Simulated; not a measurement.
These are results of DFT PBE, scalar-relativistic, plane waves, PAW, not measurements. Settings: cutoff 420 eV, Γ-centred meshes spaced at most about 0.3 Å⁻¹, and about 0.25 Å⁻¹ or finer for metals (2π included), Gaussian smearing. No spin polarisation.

These are static total energies at zero pressure.

**Question.** Which of these relaxed structures of MgSi₃N₂ is the lowest in energy?
A.

```cif
data_structure
_symmetry_space_group_name_H-M 'P6/mmm'
_symmetry_Int_Tables_number 191
_cell_length_a 5.4785
_cell_length_b 5.4785
_cell_length_c 2.8170
_cell_angle_alpha 90.000
_cell_angle_beta 90.000
_cell_angle_gamma 120.000
_cell_volume 73.22
loop_
_atom_site_label
_atom_site_type_symbol
_atom_site_symmetry_multiplicity
_atom_site_Wyckoff_symbol
_atom_site_fract_x
_atom_site_fract_y
_atom_site_fract_z
_atom_site_occupancy
Mg1 Mg 1 a 0.00000 0.00000 0.00000 1
Si1 Si 3 g 0.50000 0.00000 0.50000 1
N1 N 2 c 0.33333 0.66667 0.00000 1
```

B.

```cif
data_structure
_symmetry_space_group_name_H-M 'P-6m2'
_symmetry_Int_Tables_number 187
_cell_length_a 5.2101
_cell_length_b 5.2101
_cell_length_c 4.9885
_cell_angle_alpha 90.000
_cell_angle_beta 90.000
_cell_angle_gamma 120.000
_cell_volume 117.27
loop_
_atom_site_label
_atom_site_type_symbol
_atom_site_symmetry_multiplicity
_atom_site_Wyckoff_symbol
_atom_site_fract_x
_atom_site_fract_y
_atom_site_fract_z
_atom_site_occupancy
Mg1 Mg 1 e 0.66667 0.33333 0.00000 1
Si1 Si 1 f 0.66667 0.33333 0.50000 1
Si2 Si 1 a 0.00000 0.00000 0.00000 1
Si3 Si 1 b 0.00000 0.00000 0.50000 1
N1 N 2 h 0.33333 0.66667 0.11216 1
```

**Answer.** A. The other, B, lies 198 meV/atom higher. Forms: A P6/mmm; B P-6m2. B holds Si–Si chains (shortest 2.49 Å) and N–N pairs as short as in free N₂ molecules (shortest 1.12 Å); in A the shortest Si–Si distance is 2.74 Å, near bonding range too and the shortest N–N distance is 2.82 Å. Both come from invented guesses. The lowest form computed isn't among them: it has space group Fmmm (No. 69), 18.0 Å³/atom and lies 0.41 eV/atom below the best shown. Even the lowest of the cells shown lies +0.59 eV/atom against the elements.

Cells relaxed within their symmetry can be saddle points. Some types were kept out of the candidates beforehand, so the set may lack a known form.
